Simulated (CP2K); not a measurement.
An input for CP2K 2026.2 (PtRh):

ptrh_scf.inp

```
&GLOBAL
  PROJECT ptrh_scf
  RUN_TYPE ENERGY_FORCE
  PRINT_LEVEL LOW
&END GLOBAL
&FORCE_EVAL
  METHOD QS
  STRESS_TENSOR ANALYTICAL
  &DFT
    BASIS_SET_FILE_NAME BASIS_MOLOPT.dat
    POTENTIAL_FILE_NAME POTENTIAL_UZH
    &MGRID
      CUTOFF 450
      REL_CUTOFF 60
      NGRIDS 4
    &END MGRID
    &QS
      METHOD GPW
      EPS_DEFAULT 1.0E-9
    &END QS
    &KPOINTS
      SCHEME MONKHORST-PACK 9 9 9
      GAMMA_CENTERED T
      SYMMETRY T
      SYMMETRY_BACKEND SPGLIB
    &END KPOINTS
    &SCF
      SCF_GUESS ATOMIC
      EPS_SCF 1.0E-6
      MAX_SCF 75
      ADDED_MOS 16
      CHOLESKY OFF
      EPS_EIGVAL 1.0E-7
      &DIAGONALIZATION ON
        ALGORITHM STANDARD
      &END DIAGONALIZATION
      &MIXING ON
        METHOD BROYDEN_MIXING
        ALPHA 0.4
        BETA 1.5
        NBUFFER 8
      &END MIXING
      &SMEAR ON
        METHOD FERMI_DIRAC
        ELECTRONIC_TEMPERATURE 1160.45
      &END SMEAR
    &END SCF
    &XC
      &XC_FUNCTIONAL PBE
      &END XC_FUNCTIONAL
    &END XC
    &PRINT
      &KPOINTS ON
      &END KPOINTS
      &MULLIKEN ON
      &END MULLIKEN
      &MO ON
        ENERGIES T
        OCCUPATION_NUMBERS T
        &EACH
          QS_SCF 0
        &END EACH
        ADD_LAST NUMERIC
      &END MO
    &END PRINT
  &END DFT
  &SUBSYS
    &CELL
      A 3.4434055857 0.0000000000 0.0000000000
      B 1.7217027928 2.9820767127 0.0000000000
      C 1.7217027928 0.9940255709 2.8115288874
      PERIODIC XYZ
    &END CELL
    &COORD
      Rh  3.4434055856 1.9880511418 1.4057644437
      Pt  0.0000000000 0.0000000000 0.0000000000
    &END COORD
    &KIND Rh
      BASIS_SET TZVP-MOLOPT-PBE-GTH-q17
      POTENTIAL GTH-PBE-q17
    &END KIND
    &KIND Pt
      BASIS_SET TZVP-MOLOPT-PBE-GTH-q18
      POTENTIAL GTH-PBE-q18
    &END KIND
    &PRINT
      &ATOMIC_COORDINATES ON
      &END ATOMIC_COORDINATES
      &CELL ON
      &END CELL
    &END PRINT
  &END SUBSYS
  &PRINT
    &FORCES ON
    &END FORCES
    &STRESS_TENSOR ON
    &END STRESS_TENSOR
  &END PRINT
&END FORCE_EVAL
```

Potentials or basis: POTENTIAL_UZH Rh GTH-PBE-q17, Pt GTH-PBE-q18; TZVP-MOLOPT-PBE-GTH basis.

Launch:

```bash
$ OMP_NUM_THREADS=1 cp2k.psmp -i ptrh_scf.inp -o ptrh_scf.out
```

Q: How does this run end?

A: The run stopped without a result. It printed:

ptrh_scf.out:

```text

 CP2K| version string:                                       CP2K version 2026.2
 CP2K| Input file name                                              ptrh_scf.inp

 GLOBAL| Force Environment number                                              1
 GLOBAL| Basis set file name                                    BASIS_MOLOPT.dat
 GLOBAL| Potential file name                                       POTENTIAL_UZH
 GLOBAL| MM Potential file name                                     MM_POTENTIAL
 GLOBAL| Coordinate file name                                      __STD_INPUT__
 GLOBAL| Method name                                                        CP2K
[... 36 lines left out ...]
 *******************************************************************************
 *   ___                                                                       *
 *  /   \                                                                      *
 * [ABORT] The specified OLD file <BASIS_MOLOPT.dat> cannot be opened. It does *
 *  \___/                     not exist. Data directory path:                  *
 *    |           <dir>      *
 *  O/|                                                                        *
 * /| |                                                                        *
 * / \                                                   common/cp_files.F:406 *
 *******************************************************************************

 ===== Routine Calling Stack =====

            3 read_qs_kind
            2 create_qs_kind_set
            1 CP2K
```

Time and hardware: the PBE single point behind this (2 atoms in its input) lasted 0.18 s of wall time on one thread of Arm Neoverse V2. The host was shared with other jobs, which can slow a run.
